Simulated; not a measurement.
## Equation of state of nickel, dhcp

Computed with DFT, BLYP, plane waves (420 eV) with PAW, scalar-relativistic. (PAW data from PBE, frozen cores regenerated.)

The cell is scaled uniformly from the relaxed one, with fractional coordinates and shape fixed. Energies are extrapolated to zero smearing, pressures are those at the given smearing. Magnetic state: spin not included. It is not the lowest magnetic state of this structure.

```json
{"V (Å³/atom)": "10.059", "E − E₀ (meV/atom)": "108.3", "P (GPa)": "29.80"}
{"V (Å³/atom)": "10.516", "E − E₀ (meV/atom)": "43.1", "P (GPa)": "17.44"}
{"V (Å³/atom)": "10.973", "E − E₀ (meV/atom)": "9.2", "P (GPa)": "7.70"}
{"V (Å³/atom)": "11.430", "E − E₀ (meV/atom)": "0.0", "P (GPa)": "0.02"}
{"V (Å³/atom)": "11.887", "E − E₀ (meV/atom)": "10.3", "P (GPa)": "-6.03"}
{"V (Å³/atom)": "12.345", "E − E₀ (meV/atom)": "35.8", "P (GPa)": "-10.79"}
{"V (Å³/atom)": "12.802", "E − E₀ (meV/atom)": "73.4", "P (GPa)": "-14.51"}
```

Question: Fit a third-order Birch-Murnaghan equation.

Answer: V₀ = 11.40 Å³/atom, B₀ = 172 GPa, B₀′ = 4.9.

Timing: 7 timed runs behind this (BLYP equation of state; inputs of 4 atoms) needed 4 to 6.2 s of wall time each (median 5.3 s), on 2 threads of AMD EPYC 7R43 (Zen 3). The hosts were shared with other jobs. The program was a development build.
